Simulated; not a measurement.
## YScO3 (A-La2O3 sites, P2_1/m): the band gap by level of theory

All numbers come from an electronic-structure code. The calculation is non-magnetic, and the structure need not be a phase that has been made.

Structure: a 10-atom cell of YScO3 built on A-La2O3 (relaxed group P2_1/m), at its r2SCAN minimum. It is monoclinic, P2_1/m (No. 11); conventional cell a = 5.881 Å, b = 3.815 Å, c = 5.945 Å, β = 98.8°, 13.18 Å³ an atom. Y is surrounded by 7 O at 2.27–2.47 Å; O is surrounded by 1 Sc at 2.00 Å and 3 Y at 2.30–2.35 Å; O is surrounded by 1 Sc at 2.10 Å and 3 Y at 2.27–2.47 Å; Sc is surrounded by 5 O at 2.00–2.12 Å; O is surrounded by 3 Sc at 2.03–2.12 Å and 1 Y at 2.31 Å.

```
Y O Sc
1.0
     5.92940    0.00000    0.42418
     0.00000    3.81529    0.00000
     0.48124    0.00000    5.86171
Y O Sc
2 6 2
Direct
  0.75219 0.75000 0.05476
  0.24781 0.25000 0.94524
  0.35247 0.75000 0.12228
  0.64753 0.25000 0.87772
  0.06486 0.75000 0.78093
  0.35451 0.25000 0.55135
  0.64549 0.75000 0.44865
  0.93514 0.25000 0.21907
  0.71308 0.25000 0.53381
  0.28692 0.75000 0.46619
```

On this one geometry the levels give:
```
  level  k mesh  gap (eV)      kind           edges  least direct gap (eV)        rough cost
PBE+SOC   4×6×4      4.21  indirect  D–B (0.46) → Γ                   4.24  2.9 core-minutes
 r2SCAN   4×6×4      4.72  indirect  D–B (0.46) → Γ                   4.76   50 core-seconds
  HSE06   4×4×4      5.69  indirect  D–B (0.46) → Γ                   5.72   11 core-minutes
   PBE0   4×4×4      6.42  indirect  D–B (0.46) → Γ                   6.45   11 core-minutes
```
Wave cutoffs: 420 eV, 500 eV (r2SCAN).
Points off the special ones are mesh points or PBE's searched band edges, reused at the other levels. PBE's own run along the path (4.21 eV) came before the search for the edges and missed one, so it isn't listed.
Costs come from shared machines and give only the order. The runs had 4 threads of Arm Neoverse V2, on a shared host.

With HSE06 the valence top lies at D–B (0.46 of the way from D) and the conduction bottom at Γ, 5.69 eV higher; the smallest vertical gap, at Γ, is 5.72 eV.

Direct and least gap lie within 0.04 eV at some levels, so the kind of gap isn't settled.

r2SCAN (ground state on 4×6×4): ε∞: a tensor with principal values 3.81, 4.16, 4.35. Born charges, averaged over directions: Y +3.76, O -2.52 to -2.41, Sc +3.66 e.

Only the levels marked +SOC include spin-orbit coupling.

The meshes of the hybrids are coarse, so their gaps aren't converged to the digits shown.
